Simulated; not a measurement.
Theory: DFT PBE, scalar-relativistic, plane waves, PAW. Settings: cutoff 420 eV, Γ-centred meshes spaced at most about 0.3 Å⁻¹, and about 0.25 Å⁻¹ or finer for metals (2π included), Gaussian smearing. No spin polarisation.

Temperature and zero-point effects are left out.

Task: Which of these relaxed structures of In2Te2S is the lowest in energy?
A.

```cif
data_structure
_symmetry_space_group_name_H-M 'P4/mbm'
_symmetry_Int_Tables_number 127
_cell_length_a 7.9744
_cell_length_b 7.9744
_cell_length_c 4.6221
_cell_angle_alpha 90.000
_cell_angle_beta 90.000
_cell_angle_gamma 90.000
_cell_volume 293.93
loop_
_atom_site_label
_atom_site_type_symbol
_atom_site_symmetry_multiplicity
_atom_site_Wyckoff_symbol
_atom_site_fract_x
_atom_site_fract_y
_atom_site_fract_z
_atom_site_occupancy
In1 In 4 h 0.63455 0.13455 0.50000 1
Te1 Te 4 g 0.19271 0.69271 0.00000 1
S1 S 2 a 0.00000 0.00000 0.00000 1
```

B.

```cif
data_structure
_symmetry_space_group_name_H-M 'P-3m1'
_symmetry_Int_Tables_number 164
_cell_length_a 4.1133
_cell_length_b 4.1133
_cell_length_c 10.6210
_cell_angle_alpha 90.000
_cell_angle_beta 90.000
_cell_angle_gamma 120.000
_cell_volume 155.63
loop_
_atom_site_label
_atom_site_type_symbol
_atom_site_symmetry_multiplicity
_atom_site_Wyckoff_symbol
_atom_site_fract_x
_atom_site_fract_y
_atom_site_fract_z
_atom_site_occupancy
In1 In 2 d 0.66667 0.33333 0.83842 1
Te1 Te 2 d 0.66667 0.33333 0.31431 1
S1 S 1 a 0.00000 0.00000 0.00000 1
```

Result: B. The other, A, lies 281 meV/atom higher. Forms: B P-3m1; A P4/mbm. Counting S or Te atoms around In (for each partner element, those within 1.25 times its shortest distance or 1.15 times the sum of covalent radii, where it is the nearest in units of that sum or under 1.3; a plus sign parts groups by distance over the sum of covalent radii): B has In 3+3; A has In 2+4. Both come from invented guesses.

No dispersion correction is applied, so the spacing and binding between layers, chains or molecules are poorly described (P-3m1), and this can change margins and order among such cells. Spin–orbit coupling, which can matter for Te, is left out. Cells relaxed within their symmetry can be saddle points. Some types were kept out of the candidates beforehand, so the set may lack a known form.
